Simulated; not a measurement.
# AlGa₃O₆ (R3) at 2 levels of theory

One geometry, relaxed with PBE; plane waves with PAW potentials, scalar-relativistic. No spin polarisation. Gaps are the least over mesh and band path; pressure is positive in compression.

```xyz
10
Lattice="2.4977 1.4421 4.4976 -2.4977 1.4421 4.4976 0.0000 -2.8841 4.4976" Properties=species:S:1:pos:R:3 pbc="T T T"
Al    0.0000    0.0000    2.0191
Ga    0.0000    0.0000    4.8491
Ga    0.0000    0.0000   11.5365
Ga    0.0000    0.0000    8.6927
O    -0.7284   -1.5859    7.8316
O    -1.0092    1.4237    7.8316
O     1.7376    0.1622    7.8316
O     0.8291    1.5749    5.6238
O     0.9494   -1.5054    5.6238
O    -1.7784   -0.0694    5.6238
```

```csv
level,cutoff (eV),k mesh,gap (eV),pressure (GPa)
PBE,420,6×6×6,3.04,0.0
```

**Question.** What comes out on the same cell with r2SCAN?

**Answer.**
| level | cutoff (eV) | k mesh | gap (eV) | pressure (GPa) |
| --- | --- | --- | --- | --- |
| r2SCAN | 500 | 6×6×6 | 3.74 | -8.7 |

It was reached by relaxing an invented guess, and it needn't be the stable form of this composition.

Wall times with 10 atoms in the input, where recorded: PBE cell relaxation, 16 s; PBE single point, 50 s; r2SCAN single point, 77 s. They ran on 4 threads of Intel Xeon at 2.7 GHz. Each time covers all that its run computed. The hosts were shared, and the program was a development build.
